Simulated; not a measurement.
## How well defined is a computed U? EuSe by linear response

Space group Fm-3m (No. 225). a = 6.178 Å, b = 6.178 Å, c = 6.178 Å, α = 90.00°, β = 90.00°, γ = 90.00°
| atom | site | symmetry | x | y | z |
| --- | --- | --- | --- | --- | --- |
| Eu | 4b | m-3m | 0.5000 | 0.0000 | 0.0000 |
| Se | 4a | m-3m | 0.0000 | 0.0000 | 0.0000 |

Plane waves and PAW, scalar-relativistic (no spin–orbit coupling), 6×6×6 k-mesh, space group Fm-3m; spin: collinear, parallel start. U acts on the Eu 4f shell and is computed by perturbation theory on the q mesh given, once.

**Question.** Which U does each protocol give?

**Answer.** 
| functional | mode | start | q mesh | projectors | cutoff (eV) | U (eV) | occupation in the last response cycle | gap with U | largest moment with U (μB) |
| --- | --- | --- | --- | --- | --- | --- | --- | --- | --- |
| PBE | one shot | U = 0 | 2×2×2 | all electron orthogonalised atomic | 420 | Eu 4f: 7.10 | 6.88 | 0.91 eV | 6.90 |
| PBE | one shot | U = 0 | 1×1×1 | all electron orthogonalised atomic | 420 | Eu 4f: 5.48 | 6.88 | 0.65 eV | 6.89 |
| PBE | one shot | U = 0 | 2×2×2 | atomic | 420 | Eu 4f: 8.30 | 6.89 | 0.94 eV | 6.91 |

With all else alike, changing the q mesh from 2×2×2 to 1×1×1 moves U by -1.62 eV; changing the projectors from all electron orthogonalised atomic to atomic moves U by +1.20 eV. The values for Eu 4f spread over 2.8 eV, so a U holds for its own projectors and protocol alone. Of 5 runs of this kind 2 are left out: 2 are in doubt (a U out of range, a response too weak to invert, a state that may not be the lowest or a known fault).

Caveats: U still moves with the q mesh, and no finer one shows it settled; near a full or half-full shell U depends strongly on the state from which it is measured; only parallel moments were run, and the real order may differ.

Time and hardware: 3 timed runs behind this (inputs of 2 atoms) took 8.1 to 17 s of wall time each, on 4 threads of Arm Neoverse V2. Launch command: `dft run input.yaml --threads 4 --pin off --max-ram 6144MiB --backend cpu --events-out ev --progress --plain --runs-dir out`. The hosts were shared, and the program was a development build.
